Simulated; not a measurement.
The elements of this relaxed trial crystal are hidden behind letters.

```
lattice vectors (Å)
   6.2347   -3.6019    0.0000
   6.2347    3.6019    0.0000
   0.0000    0.0000    6.7996
fractional positions
X 0.4940 0.1669 0.9999
X 0.8331 0.5060 0.9999
X 0.1669 0.4940 0.4999
X 0.5060 0.8331 0.4999
Z 0.1725 0.8275 0.9995
Z 0.8275 0.1725 0.4995
Q 0.5193 0.8338 0.8663
Q 0.8142 0.1858 0.8932
Q 0.1662 0.4807 0.8663
Q 0.8338 0.5193 0.3663
Q 0.4807 0.1662 0.3663
Q 0.1858 0.8142 0.3932
```

The calculation used an electronic-structure code, DFT PBE, scalar-relativistic, plane waves, PAW. Plane waves to 420 eV, a 6×6×4 mesh through Γ for the 12-atom cell and 0.02 eV Gaussian smearing; no spin polarisation.

| Quantity | Value |
| --- | --- |
| Space group | Cmc2_1 (No. 36) |
| Conventional cell | a = 12.469 Å, b = 7.204 Å, c = 6.800 Å |
| Volume per atom | 25.45 Å³ |
| Density | 5.22 g/cm³ |
| Energy over the elements | −0.680 eV/atom |
| Gap on the 6×6×4 mesh of the 12-atom cell | 0.92 eV |

Energies are uncorrected and count from the elements' standard states at the same level.

Question: X is a d-block element of period 4, Z is a d-block element of period 5 and Q is a p-block element of period 4. Which elements are they?

Answer: X = Zn, Z = Cd, Q = Se, so the formula is Zn2CdSe3. Density times volume gives a mean mass of 5.22 × 25.45/1.6605 = 80.0 u per atom, and this set has 80.0 u. Zn has 4 Se at 2.48–2.49 Å; Cd has 4 Se at 2.68 Å; Se on a site of symmetry 1 is surrounded by 3 Zn at 2.48–2.49 Å and 1 Cd at 2.68 Å; 1 more site not described. Other sets within the hints have nearly the same mass, so mass alone doesn't settle it; this one was computed.

Kohn–Sham gaps at this level usually fall short of measured ones. A later test with randomly moved atoms came back to the same energy, though modes that don't fit the test's cell weren't probed.

Time and hardware: of two of the runs behind this (PBE cell relaxation; inputs of 12 atoms), the shorter needed 2 min of wall time and the longer 14 min, on one thread of Intel Xeon at 2.5 GHz (Skylake/Cascade Lake). Launch command: `dft run input.yaml --threads 1 --pin off --max-ram 2560MiB --backend cpu --events-out ev --progress --plain --runs-dir out`. The hosts were shared, so the times are rough. The program was a development build.
